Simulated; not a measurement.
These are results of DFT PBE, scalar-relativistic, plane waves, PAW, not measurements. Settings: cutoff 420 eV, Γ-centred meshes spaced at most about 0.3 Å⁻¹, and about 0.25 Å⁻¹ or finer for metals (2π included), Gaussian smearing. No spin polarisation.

All energies are static (0 K, no zero-point motion).

Two forms of GaSb2 were relaxed alike.

A.

```
CELL_PARAMETERS angstrom
5.39062 0.00000 0.00000
-2.69531 4.66842 0.00000
0.00000 0.00000 3.15119
ATOMIC_POSITIONS crystal
Ga 0.00000 0.00000 0.00000
Sb 0.33333 0.66667 0.50000
Sb 0.66667 0.33333 0.50000
```

B.

```
CELL_PARAMETERS angstrom
3.20105 0.00000 0.00000
-1.60053 2.77219 0.00000
0.00000 0.00000 8.93938
ATOMIC_POSITIONS crystal
Ga 0.00000 0.00000 0.50000
Sb 0.00000 0.00000 0.82519
Sb 0.00000 0.00000 0.17481
```

Question: Which is lower in energy, and by how much?

Answer: A is lower, by 48 meV/atom. A has space group P6/mmm (No. 191), 26.4 Å³/atom and no gap on its mesh; B has space group P6/mmm (No. 191), 26.4 Å³/atom and no gap. Counting Sb atoms around Ga (those within 1.25 times the shortest such distance or 1.15 times the sum of covalent radii; the shortest distance is added where it is long for a bond), A has Ga 12 from 3.5 Å and B has Ga 2. Even the lower one lies +0.13 eV/atom against the reference forms of the elements (uncorrected), so neither is stable at this level. Both come from invented guesses. Shaken at random and relaxed again, B falls into a cell with space group Amm2 (No. 38), 70 meV/atom lower, so it is a saddle point or a shallow minimum. The lowest form computed isn't among them: it has space group P-3m1 (No. 164), 26.3 Å³/atom and lies 83 meV/atom below the best shown.

Spin–orbit coupling, which can matter for Sb, is left out. Cells without such a test can be saddle points. Some types were kept out of the candidates beforehand, so the set may lack a known form.

A's advantage doesn't come from denser packing, since both cells have the same volume per atom. Nor do its 12 Ga–Sb contacts amount to strong bonds: at 3.5 Å they are far longer than a normal Ga–Sb bond. The lower energy probably comes from the honeycomb Sb network, whereas B stacks flat triangular layers of like atoms. Neither form offers Ga its usual tetrahedral sp³ bonding or Sb a pyramidal site with a lone pair, which plausibly explains why both are poor in energy. The missing gap follows from electron counting: one formula unit per cell has an odd number of valence electrons, so a band must stay partly filled without spin polarisation.

The order of A and B holds only for the symmetric cells, because the Amm2 structure reached from B lies below A. Even the P-3m1 form remains above the elements in energy. Decomposition into zinc-blende GaSb and Sb, the more relevant competition for this composition, isn't tested.
